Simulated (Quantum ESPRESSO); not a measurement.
# KCl (Sylvite): from the cell to the phonon bands, part 2 of 5

How does KCl (Sylvite) vibrate, and is this structure a minimum?

Quantum ESPRESSO 7.5; DFT PBE, scalar-relativistic, plane waves, PseudoDojo norm-conserving pseudopotentials.

So far. Step 2 (A first look): A gap of 5.2 eV opens on this mesh, so the crystal is taken as an insulator; the start stands at 0.74 GPa. Step 4 (Self-consistent run for the response): The cell stands at -0.001 GPa, close enough for phonons.

### Step 5. Phonons on a q mesh

Linear response treats each wavevector in the unit cell, with no supercell; the 4×4×4 mesh fixes the range of the force constants to be had.

File ph.in:

```
phonons
 &inputph
    prefix='x',
    outdir='./tmp',
    fildyn='x.dyn',
    tr2_ph=1.0d-18,
    epsil=.true.,
    ldisp=.true.,
    nq1=4,
    nq2=4,
    nq3=4,
 /
```

On the command line:

```console
$ OMP_NUM_THREADS=1 mpirun -n 4 ph.x -nk 4 -in ph.in > ph.out
```

Numbers of over 12 decimals in the logs are rounded to 6 here.

The program printed:

```text
[banners, grids, parts of the stress and lines that vanish by symmetry left out]
[banner, memory and clock lines left out]
Program PHONON v.7.5

[...]
Exchange-correlation= PBE
                           (   1   4   3   4   0   0   0)
[...]
(   8 q-points):
[...]
kinetic-energy cut-off    =      81.0000  Ry
     charge density cut-off    =     324.0000  Ry
     convergence threshold     =      1.0E-18
[...]
Exchange-correlation= PBE
                           (   1   4   3   4   0   0   0)
[...]
q = (   0.0000000   0.0000000   0.0000000 )
     49 Sym.Ops. (with q -> -q+G )
     G cutoff = 1193.0028  (  43215 G-vectors)     FFT grid: ( 50, 50, 50)
     number of k points=    29
[...]
Mode symmetry, O_h (m-3m)  point group:
[...]
Dielectric constant
[...]
End of electric fields calculation
          Dielectric constant in cartesian axis
          (       2.283451417      -0.000000000       0.000000000 )
          (       0.000000000       2.283451417       0.000000000 )
          (       0.000000000       0.000000000       2.283451417 )
          Effective charges (d Force / dE) in cartesian axis without acoustic sum rule applied (asr)
           atom    1  K     Mean Z*:        1.12977
      Ex  (        1.12977        0.00000       -0.00000 )
      Ey  (        0.00000        1.12977        0.00000 )
      Ez  (        0.00000        0.00000        1.12977 )
           atom    2  Cl    Mean Z*:       -1.13028
      Ex  (       -1.13028        0.00000       -0.00000 )
      Ey  (       -0.00000       -1.13028        0.00000 )
      Ez  (       -0.00000        0.00000       -1.13028 )
          Effective charges Sum: Mean:       -0.00051
[...]
Effective charges (d Force / dE) in cartesian axis with asr applied:
           atom    1  K     Mean Z*:        1.13003
[...]
atom    2  Cl    Mean Z*:       -1.13003
[...]
Representation #   1 modes #   1   2   3
[...]
End of self-consistent calculation
     Convergence has been achieved
     Representation #   2 modes #   4   5   6
[...]
End of self-consistent calculation
     Convergence has been achieved
[...]
Dielectric constant in cartesian axis
          (       2.283451417      -0.000000000       0.000000000 )
          (       0.000000000       2.283451417       0.000000000 )
          (       0.000000000       0.000000000       2.283451417 )
          Effective charges (d Force / dE) in cartesian axis without acoustic sum rule applied (asr)
           atom    1  K     Mean Z*:        1.12977
      Ex  (        1.12977        0.00000       -0.00000 )
      Ey  (        0.00000        1.12977        0.00000 )
      Ez  (        0.00000        0.00000        1.12977 )
           atom    2  Cl    Mean Z*:       -1.13028
      Ex  (       -1.13028        0.00000       -0.00000 )
      Ey  (       -0.00000       -1.13028        0.00000 )
      Ez  (       -0.00000        0.00000       -1.13028 )
          Effective charges Sum: Mean:       -0.00051
[...]
Effective charges (d Force / dE) in cartesian axis with asr applied:
           atom    1  K     Mean Z*:        1.13003
[...]
atom    2  Cl    Mean Z*:       -1.13003
[...]
Effective charges (d P / du) in cartesian axis
[...]
q = (    0.000000000   0.000000000   0.000000000 )
[...]
freq (    1) =      -0.067413 [THz] =      -2.248668 [cm-1]
     freq (    2) =      -0.067413 [THz] =      -2.248668 [cm-1]
     freq (    3) =      -0.067413 [THz] =      -2.248668 [cm-1]
     freq (    4) =       3.762961 [THz] =     125.518877 [cm-1]
     freq (    5) =       3.762961 [THz] =     125.518877 [cm-1]
     freq (    6) =       3.762961 [THz] =     125.518877 [cm-1]
[...]
Mode symmetry, O_h (m-3m)  point group:
     freq (   1-   3) =         -2.2  [cm-1]   --> T_1u G_15  G_4- I
     freq (   4-   6) =        125.5  [cm-1]   --> T_1u G_15  G_4- I
[...]
Mode symmetry, C_3v (3m)   point group:
[...]
Representation #   1 mode #   1
[...]
End of self-consistent calculation
     Convergence has been achieved
     Representation #   2 mode #   2
[...]
End of self-consistent calculation
     Convergence has been achieved
     Representation #   3 modes #   3   4
[...]
Convergence has been achieved
     Representation #   4 modes #   5   6
[...]
Convergence has been achieved
[...]
q = (   -0.250000000   0.250000000  -0.250000000 )
[...]
freq (    1) =       1.631442 [THz] =      54.419053 [cm-1]
     freq (    2) =       1.631442 [THz] =      54.419053 [cm-1]
     freq (    3) =       2.391380 [THz] =      79.767837 [cm-1]
     freq (    4) =       3.562707 [THz] =     118.839130 [cm-1]
     freq (    5) =       3.562707 [THz] =     118.839130 [cm-1]
     freq (    6) =       5.514160 [THz] =     183.932579 [cm-1]
[...]
Mode symmetry, C_3v (3m)   point group:
     freq (   1-   2) =         54.4  [cm-1]   --> E    L_3
     freq (   3-   3) =         79.8  [cm-1]   --> A_1  L_1
     freq (   4-   5) =        118.8  [cm-1]   --> E    L_3
     freq (   6-   6) =        183.9  [cm-1]   --> A_1  L_1
[...]
Mode symmetry, D_3d (-3m)  point group:
[...]
Representation #   1 mode #   1
[...]
Convergence has been achieved
     Representation #   2 modes #   2   3
[...]
Convergence has been achieved
     Representation #   3 mode #   4
[...]
Convergence has been achieved
     Representation #   4 modes #   5   6
[...]
Convergence has been achieved
[...]
q = (    0.500000000  -0.500000000   0.500000000 )
[...]
freq (    1) =       2.747953 [THz] =      91.661848 [cm-1]
     freq (    2) =       2.747953 [THz] =      91.661848 [cm-1]
[...]
Mode symmetry, D_3d (-3m)  point group:
     freq (   1-   2) =         91.7  [cm-1]   --> E_u  L_3'
     freq (   3-   4) =         99.9  [cm-1]   --> E_g  L_3
     freq (   5-   5) =        143.2  [cm-1]   --> A_1g L_1
     freq (   6-   6) =        146.4  [cm-1]   --> A_2u L_2'
[...]
Mode symmetry, C_4v (4mm)  point group:
[...]
Convergence has been achieved
[...]
Convergence has been achieved
[...]
Convergence has been achieved
[...]
Convergence has been achieved
[...]
q = (    0.000000000   0.500000000   0.000000000 )
[...]
Mode symmetry, C_4v (4mm)  point group:
     freq (   1-   2) =         43.0  [cm-1]   --> E    G_5 D_5
     freq (   3-   3) =         99.3  [cm-1]   --> A_1  G_1 D_1
     freq (   4-   5) =        127.7  [cm-1]   --> E    G_5 D_5
     freq (   6-   6) =        158.9  [cm-1]   --> A_1  G_1 D_1
[...]
Mode symmetry, C_s (m)     point group:
[...]
q = (    0.750000000  -0.250000000   0.750000000 )
[...]
Mode symmetry, C_s (m)     point group:
     freq (   1-   1) =         70.5  [cm-1]   --> A''
     freq (   2-   2) =         90.3  [cm-1]   --> A'
     freq (   3-   3) =        104.7  [cm-1]   --> A'
     freq (   4-   4) =        120.1  [cm-1]   --> A''
     freq (   5-   5) =        128.2  [cm-1]   --> A'
     freq (   6-   6) =        141.6  [cm-1]   --> A'
[...]
Mode symmetry, C_2v (mm2)  point group:
[...]
q = (    0.500000000   0.000000000   0.500000000 )
[...]
Mode symmetry, C_2v (mm2)  point group:
     freq (   1-   1) =         69.7  [cm-1]   --> B_2  D_4  S_4
     freq (   2-   2) =         90.3  [cm-1]   --> B_1  D_3  S_3
     freq (   3-   3) =        100.9  [cm-1]   --> B_1  D_3  S_3
     freq (   4-   4) =        114.6  [cm-1]   --> A_1  D_1  S_1
     freq (   5-   5) =        130.4  [cm-1]   --> B_2  D_4  S_4
     freq (   6-   6) =        150.9  [cm-1]   --> A_1  D_1  S_1
[...]
Mode symmetry, D_4h(4/mmm) point group:
[...]
Convergence has been achieved
[...]
Convergence has been achieved
[...]
Convergence has been achieved
[...]
Convergence has been achieved
[...]
q = (    0.000000000  -1.000000000   0.000000000 )
[...]
freq (    5) =       3.887931 [THz] =     129.687433 [cm-1]
     freq (    6) =       4.079284 [THz] =     136.070265 [cm-1]
[...]
Mode symmetry, D_4h(4/mmm) point group:
     freq (   1-   2) =         59.6  [cm-1]   --> E_u  X_5' M_5'
     freq (   3-   3) =        107.0  [cm-1]   --> A_2u X_4' M_4'
     freq (   4-   5) =        129.7  [cm-1]   --> E_u  X_5' M_5'
     freq (   6-   6) =        136.1  [cm-1]   --> A_2u X_4' M_4'
[...]
Mode symmetry, D_2d (-42m) point group:
[...]
Representation #   1 mode #   1
[...]
Convergence has been achieved
     Representation #   2 mode #   2
[...]
Convergence has been achieved
     Representation #   3 modes #   3   4
[...]
End of self-consistent calculation
     Convergence has been achieved
     Representation #   4 modes #   5   6
[...]
End of self-consistent calculation
     Convergence has been achieved
[...]
q = (   -0.500000000  -1.000000000   0.000000000 )
[...]
freq (    1) =       2.626046 [THz] =      87.595461 [cm-1]
     freq (    2) =       2.626046 [THz] =      87.595461 [cm-1]
     freq (    3) =       3.172515 [THz] =     105.823723 [cm-1]
     freq (    4) =       3.384036 [THz] =     112.879279 [cm-1]
     freq (    5) =       3.984609 [THz] =     132.912236 [cm-1]
     freq (    6) =       3.984609 [THz] =     132.912236 [cm-1]
[...]
Mode symmetry, D_2d (-42m) point group:
     freq (   1-   2) =         87.6  [cm-1]   --> E    X_5  W_3
     freq (   3-   3) =        105.8  [cm-1]   --> B_2  X_3  W_2
     freq (   4-   4) =        112.9  [cm-1]   --> A_1  X_1  W_1
     freq (   5-   6) =        132.9  [cm-1]   --> E    X_5  W_3
```

Wall time 44 min (4 MPI ranks of INTEL XEON PLATINUM 8581C at 2.10GHz (Emerald Rapids), shared host); 3 h of CPU time.

Read from the output:

```
miss of the charge sum rule                                        : 5.10e-4 e
largest acoustic frequency at the zone centre before the sum rule  : -2.25 cm⁻¹
highest optical zone-centre mode (no LO-TO term)                   : 125.5 cm⁻¹
lowest optical zone-centre mode                                    : 125.5 cm⁻¹
mean high-frequency dielectric constant                            : 2.284
largest Born charge in size (third of the trace)                   : 1.130 e
lowest mode on the q mesh (acoustic ones at the zone centre apart) : 42.98 cm⁻¹
```

Frequencies (cm⁻¹) at each irreducible wavevector; negative means imaginary. Frequencies by wavevector:

```csv
q (fractions),star,mode 1,mode 2,mode 3,mode 4,mode 5,mode 6
0 0 0,1,-2.25,-2.25,-2.25,125.5,125.5,125.5
0 0 0.25,8,54.42,54.42,79.77,118.8,118.8,183.9
0 0 -0.5,4,91.66,91.66,99.94,99.94,143.2,146.4
0 0.25 0.25,6,42.98,42.98,99.3,127.7,127.7,158.9
0 0.25 -0.5,24,70.49,90.34,104.7,120.1,128.2,141.6
0 0.25 -0.25,12,69.74,90.34,100.9,114.6,130.4,150.9
0 -0.5 -0.5,3,59.59,59.59,107,129.7,129.7,136.1
0.25 -0.5 -0.25,6,87.6,87.6,105.8,112.9,132.9,132.9
```

Born charge (rows field, columns displacement), before the sum rule (e), principal values of the symmetric part by kind of site:

```csv
atom,atoms with these values,low,middle,high,mean
K1,1,1.13,1.13,1.13,1.13
Cl2,1,-1.13,-1.13,-1.13,-1.13
```

In full for Cl2:

```
-1.13  0.00  0.00
 0.00 -1.13  0.00
 0.00  0.00 -1.13
```

High-frequency dielectric tensor:

```
2.28 0.00 0.00
0.00 2.28 0.00
0.00 0.00 2.28
```

The acoustic modes at Γ come out as far as 2.2 cm⁻¹ from zero, where they should vanish, a small numerical error; the Born charges miss their sum rule by 5.1e-4 e, which is good.

### Step 6. Fourier transform to real space

The dynamical matrices of the mesh are Fourier-transformed to force constants in real space, after the long-range dipole part is taken out.

File q2r.in:

```
 &input
    fildyn='x.dyn',
    zasr='simple',
    flfrc='x.fc',
 /
```

On the command line:

```console
$ q2r.x < q2r.in > q2r.out
```

The program printed:

```text
[banners, grids, parts of the stress and lines that vanish by symmetry left out]
[banner, memory and clock lines left out]
Program Q2R v.7.5

  reading grid info from file x.dyn0

  reading force constants from file x.dyn1
 macroscopic fields = T
   2.28345   0.00000   0.00000
  -0.00000   2.28345   0.00000
[...]
na=            1
[...]
na=            2
[...]
-0.00000  -1.13028   0.00000
  -0.00000   0.00000  -1.13028
  alpha Ewald:    3.682107
  nqs=            1
 q=   0.00000000  0.00000000  0.00000000
  reading force constants from file x.dyn2
  alpha Ewald:    3.682107
  nqs=            8
 q=  -0.25000000  0.25000000 -0.25000000
[...]
reading force constants from file x.dyn7
  alpha Ewald:    3.682107
  nqs=            3
[...]
reading force constants from file x.dyn8
  alpha Ewald:    3.682107
  nqs=            6
[...]
q=  -1.00000000 -0.50000000  0.00000000
 q=   0.00000000 -0.50000000 -1.00000000

      q-space grid ok, #points =   64

      fft-check success (sum of imaginary terms < 10^-12)
```

It took 0.71 s on 1 thread.

### Step 7. Interpolated phonon bands

From the force constants any wavevector is cheap; points of the mesh come back as solved, but for the sum rule and, in polar crystals, the LO-TO term at Γ; the rest is interpolation.

File matdyn.in:

```
 &input
    asr='simple',
    flfrc='x.fc',
    flfrq='x.freq',
    flvec='x.modes',
    q_in_band_form=.true.,
    q_in_cryst_coord=.true.,
 /
8
  0.0000000   0.0000000   0.0000000  12  ! GAMMA
 -0.0000000   0.5000000   0.5000000  12  ! X
 -0.0000000   0.6250000   0.3750000   1  ! U
 -0.3750000   0.3750000  -0.0000000  12  ! K
  0.0000000   0.0000000   0.0000000  12  ! GAMMA
 -0.0000000   0.5000000  -0.0000000  12  ! L
 -0.2500000   0.5000000   0.2500000  12  ! W
 -0.0000000   0.5000000   0.5000000   1  ! X
```

On the command line:

```console
$ matdyn.x -in matdyn.in > matdyn.out
```

The program printed:

```text
[banner, memory and clock lines left out]
Program MATDYN v.7.5

 mass for atomic type   1 not given; uses mass from file x.fc
 mass for atomic type   2 not given; uses mass from file x.fc
```

It took 0.66 s on 1 thread.

Read from the output:

| Item | Value |
| --- | --- |
| lowest frequency on the path | 0 cm⁻¹ |

Matdyn.x, sum rule simple. The phonon branches at the labelled points (cm⁻¹):

```csv
point,branch 1,branch 2,branch 3,branch 4,branch 5,branch 6
Γ,0,0,0,126,126,196
halfway,43,43,99,128,128,159
X,60,60,107,130,130,136
halfway,64,72,105,127,131,136
U,74,97,98,120,132,134
jump to K,74,97,98,120,132,134
halfway,53,72,94,110,129,171
Γ,0,0,0,126,126,196
halfway,54,54,80,119,119,184
L,92,92,100,100,143,146
halfway,86,87,111,113,134,137
W,88,88,106,113,133,133
halfway,69,79,102,126,131,135
X,60,60,107,130,130,136
```

The phonon branches as a text plot (rows in cm⁻¹):

```
    192 |***                       ********
    184 |   *                     *        **
    176 |    *                   *           **
    168 |     *                 *              *
    160 |      *               *                *
    151 |                     *
    143 |       *            *                   ****
    135 |        * ***********                       ************
    127 |****************   * ************      *            ****
    119 |        **      *** **   **      **** *           **
    110 |       *  ****   ***   **            ***    ******     *
    102 |      *       ***   ***              *  ****     ** ***
     94 |                *** ** *            *   ***       **
     86 |     *             *  *                *  ********* *
     78 |               * ** *   *          *  *            * *
     70 |    *         ***    * * *        *  *              **
     61 |          *****       * *           *                 **
     53 |   *    **             * **      * *
     45 |      **                *       * *
     37 |  *  *                   ***     *
     29 |    *                     **   **
     20 | ***                       *** *
     12 | *                          **
      4 |*                             *
         Γ           X  U|K            Γ         L        W     X
```

All branches are real along the path.

### Step 8. Sums over the zone

Sums over the zone need many more wavevectors than were solved, so the interpolation is sampled on a dense mesh.

File matdyn.in:

```
 &input
    asr='simple',
    flfrc='x.fc',
    dos=.true.,
    fldos='x.dos',
    nk1=12,
    nk2=12,
    nk3=12,
    deltaE=0.3,
 /
```

On the command line:

```console
$ matdyn.x -in matdyn.in > matdyn.out
```

The program printed:

```text
[banner, memory and clock lines left out]
Program MATDYN v.7.5

 mass for atomic type   1 not given; uses mass from file x.fc
 mass for atomic type   2 not given; uses mass from file x.fc
```

It took 3.5 s on 1 thread.

Numbers from this step:

```yaml
share_of_modes_beyond_3i_cm_minus1_on_the_dense_interpolated_mesh: 0
zero_point_energy_per_atom: 19.91 meV
heat_capacity_at_300_k: 24.36 J/(mol atoms K)
vibrational_entropy_at_300_k: 43.13 J/(mol atoms K)
```

The phonon density of states has structure finer than the step of the table below, so its rows give means over 5 cm⁻¹, whole bins alone (the curve runs from 0 to 196 cm⁻¹). Peaks (cm⁻¹: height): total 81.6: 0.0665, 90.0: 0.107, 104.4: 0.109, 127.2: 0.135, 132.0: 0.125, 134.4: 0.118; Cl 81.6: 0.0252, 90.0: 0.0293, 104.4: 0.0694, 127.2: 0.0725, 134.4: 0.0775; K 81.6: 0.0413, 90.0: 0.0778, 104.4: 0.0399, 127.2: 0.0626, 132.0: 0.0625, 134.4: 0.0400.

Tetrahedra. The phonon density of states by wavenumber; means over each step; values in 1/cm⁻¹/cell:

```csv
wavenumber (cm⁻¹),total,Cl,K
5,3.8e-5,1.9e-5,2.2e-5
10,1.5e-4,7.1e-5,7.8e-5
15,4.4e-4,2.1e-4,2.3e-4
20,0.00159,7.5e-4,8.4e-4
25,0.00252,0.00119,0.00133
30,0.00393,0.00185,0.00208
35,0.00638,0.00300,0.00339
40,0.00849,0.00397,0.00453
45,0.0118,0.00545,0.00631
50,0.0158,0.00727,0.00856
55,0.0215,0.00976,0.0118
60,0.0311,0.0140,0.0172
65,0.0388,0.0171,0.0217
70,0.0421,0.0181,0.0240
75,0.0464,0.0192,0.0273
80,0.0590,0.0229,0.0361
85,0.0451,0.0152,0.0299
90,0.0766,0.0207,0.0560
95,0.0193,0.00628,0.0130
100,0.0347,0.0210,0.0137
105,0.0946,0.0582,0.0364
110,0.0540,0.0289,0.0251
115,0.0656,0.0369,0.0287
120,0.0810,0.0439,0.0372
125,0.106,0.0563,0.0501
130,0.118,0.0617,0.0560
135,0.0754,0.0476,0.0278
140,0.0282,0.0183,0.00995
145,0.0205,0.0124,0.00813
150,0.0180,0.00979,0.00817
155,0.0146,0.00774,0.00686
160,0.0122,0.00644,0.00581
165,0.0109,0.00568,0.00518
170,0.00934,0.00487,0.00446
175,0.00822,0.00429,0.00394
180,0.00677,0.00353,0.00323
185,0.00550,0.00287,0.00263
190,0.00377,0.00197,0.00180
```

Harmonic thermodynamic functions per atom, summed over the density of states scaled to three modes an atom; melting is ignored. Thermodynamic functions:

```csv
T (K),F_vib (meV/atom),S (J/mol-atom/K),C_V (J/mol-atom/K)
0,19.91,0,0
50,18.94,6.307,12.28
100,12.56,17.9,20.36
200,-14.74,33.38,23.66
300,-54.7,43.13,24.36
400,-103.2,50.17,24.61
500,-158.2,55.68,24.73
600,-218.3,60.2,24.8
700,-282.7,64.02,24.84
800,-350.8,67.34,24.86
900,-422.2,70.27,24.88
1000,-496.4,72.89,24.89
```

At 300 K the heat capacity has reached 98 % of the Dulong-Petit value.

### Step 9. Modes with the sum rule

A rigid shift of the crystal must cost nothing, but grids and finite bases break this; the acoustic sum rule is imposed before the matrix is diagonalised again. With Born charges the intensities follow, and the static dielectric tensor.

File dynmat.in:

```
 &input
    fildyn='x.dyn1',
    asr='simple',
    fileig='dynmat.eig',
    lperm=.true.,
 /
```

On the command line:

```console
$ dynmat.x -in dynmat.in > dynmat.out
```

The program printed:

```text
[banner, memory and clock lines left out]
Program DYNMAT v.7.5

     Reading Dynamical Matrix from file x.dyn1
     ...Force constants read
     ...epsilon and Z* read
     A direction for q was not specified:TO-LO splitting will be absent

     Polarizability (A^3 units)
     multiply by 0.700370 for Clausius-Mossotti correction
         6.631278    0.000000    0.000000
        -0.000000    6.631278    0.000000
         0.000000    0.000000    6.631278

     IR activities are in (D/A)^2/amu units

# mode   [cm-1]    [THz]      IR
    1     -0.00   -0.0000    0.0000
    2     -0.00   -0.0000    0.0000
    3      0.00    0.0000    0.0000
    4    125.54    3.7636    1.5846
    5    125.54    3.7636    1.5846
    6    125.54    3.7636    1.5846

Electronic dielectric permittivity tensor (relative, adimensional)
         2.283451    0.000000    0.000000
        -0.000000    2.283451    0.000000
         0.000000    0.000000    2.283451

 ... with zone-center polar mode contributions
         5.586141    0.000000    0.000000
         0.000000    5.586141    0.000000
         0.000000   -0.000000    5.586141
```

The job ended after 0.61 s (1 thread).

Read from the output:

```
mean static dielectric constant : 5.586
```

Unit eigenvectors of the mass-weighted matrix after the sum rule; no LO-TO term. The modes at Γ (shares of kinetic energy by element, %):

```csv
mode,frequency (cm⁻¹),symmetry,K %,Cl %
1,0.0,acoustic,52,48
2,0.0,acoustic,52,48
3,0.0,acoustic,52,48
4,125.5,T1u,48,52
5,125.5,T1u,48,52
6,125.5,T1u,48,52
```

Displacements in mode 5 (125.5 cm⁻¹), the largest set to 1:
```
K1   0.00  0.30 -0.91
Cl2  0.00 -0.33  1.00
```

Degenerate modes summed, no LO-TO term. Infrared lines, with heights relative to the strongest:

```csv
position (cm⁻¹),lines merged,label,"IR intensity, relative"
126,3,T1u,100
```

Static dielectric tensor (ions relaxed, fixed cell):

```
5.59 0.00 0.00
0.00 5.59 0.00
0.00 0.00 5.59
```

The rule moves no optical mode by more than 0.1 cm⁻¹.

(Continued in part 3 of 5.)

[Host names and launcher messages were left out of these logs when they were recorded.]

[Logs are printed without paths, hosts, clocks, repeated set-up lines and the standing remarks that a program may print on its own settings, such as how far it seeks lower states.]

[Hosts, paths, dates, database ids (printed as entryN), source tags and the programs' standing remarks are cut or masked in the printed files.]
